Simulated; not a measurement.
Structures of TeSe3: which is lowest?

Plane-wave DFT with scalar-relativistic PAW potentials, cutoff 420 eV, Γ-centred meshes chosen by cell and gap, Gaussian smearing with energies taken to zero width. Every cell was relaxed (cell and atoms) in a run of its own, within the symmetry of its start. Functional: PBE.

Relaxed structures (starts from databases or built by putting these elements on another compound's sites):
A. Pm-3m, 4 atoms in the computed cell, a = 4.465 Å; sites (symmetry × multiplicity) Te m-3m × 1, Se 4/mm.m × 3; start: built
B. Fm-3m, 4 atoms in the computed cell, a = 7.084 Å; sites (symmetry × multiplicity) Te m-3m × 4, Se -43m × 8 + m-3m × 4; start: built
C. I4/mmm, 4 atoms in the computed cell, a = 3.881 Å, c = 17.137 Å; sites (symmetry × multiplicity) Te 4/mmm × 2, Se -4m2 × 4 + 4/mmm × 2; start: built

Problem. Rank them by energy. Could pressure change the order?

Solution.
| structure | group | E − E(lowest) (meV/atom) | V (Å³/atom) | gap on mesh (eV) |
| --- | --- | --- | --- | --- |
| C | I4/mmm | 0.0 | 32.26 | 0.00 |
| B | Fm-3m | 237 | 22.22 | 0.00 |
| A | Pm-3m | 383 | 22.25 | 0.00 |

C is lowest, 237 meV/atom under B. B is denser by 10.04 Å³/atom, so pressure favours it: ΔE/ΔV, with ΔE in eV and 1 eV/Å³ = 160.2 GPa, gives about 3.8 GPa for equal enthalpy if both cells were rigid, a rough figure since the two compress differently. Without a dispersion term the weakly bound lowest cell is too large, so ΔV and this pressure are artefacts in part: a slight pressure closes the gap between layers first. Other structures may lie lower than all of these, and vibrations aren't counted.

Spin-orbit coupling is left out, which matters for the bands of heavy elements.

Time and hardware: 3 timed runs behind this (PBE cell relaxation; inputs of 4 atoms) needed 47 s to 11 min of wall time each, on one thread of Intel Xeon Platinum 8259CL (Skylake/Cascade Lake). Launch command: `dft run input.yaml --threads 1 --pin off --max-ram 2560MiB --backend cpu --events-out ev --progress --plain --runs-dir out`. The hosts were shared with other jobs. The program was a development build.
